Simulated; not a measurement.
Space group P6/mmm (No. 191). a = 3.171 Å, b = 3.171 Å, c = 3.543 Å, α = 90.00°, β = 90.00°, γ = 120.00°
```json
{"atom": "Zr", "site": "1b", "symmetry": "6/mmm", "x": "0.0000", "y": "0.0000", "z": "0.5000"}
{"atom": "B", "site": "2c", "symmetry": "-6m2", "x": "0.3333", "y": "0.6667", "z": "0.0000"}
```

Equation of state of this ZrB$_{2}$ structure (not necessarily the ground state), with shape and atoms relaxed at each volume where symmetry leaves them free. It has no gap at any of these volumes. These are results of DFT PBE, scalar-relativistic, plane waves, PAW, not measurements.

Plane waves to 420 eV, a k mesh through Γ of 12×12×10 on the computed 3-atom cell and Gaussian smearing (0.10 eV); no spin polarisation.

```tsv
V (Å³/atom)	E − E(largest V) (meV/atom)	P (GPa)
9.049	70.32	39.08
9.357	7.00	27.01
9.666	-34.75	16.63
9.974	-57.94	7.69
10.283	-65.17	0.00
10.591	-58.62	-6.63
10.900	-40.21	-12.35
11.311	0.00	-18.76
```

Question: Fit a third-order Birch–Murnaghan equation, E = E0 + (9V0B0/16)·[(x − 1)³B0' + (x − 1)²(6 − 4x)] with x = (V0/V)^(2/3), to E(V).

Answer: V0 = 10.28 Å³/atom, B0 = 238 GPa, B0' = 3.9.

The cell was reached from a generator's guess, though it ends in a space group that the part of the Crystallography Open Database at hand lists for this formula.

Run times: of two of the runs behind this (PBE cell relaxation; inputs of 3 to 6 atoms), the shorter took 12 s of wall time and the longer 47 s, on one thread of Arm Neoverse V2. Launch command: `dft run input.yaml --threads 1 --pin off --max-ram 2560MiB --backend cpu --events-out ev --progress --plain --runs-dir out`. The hosts were shared, so the times are rough. The program was a development build.
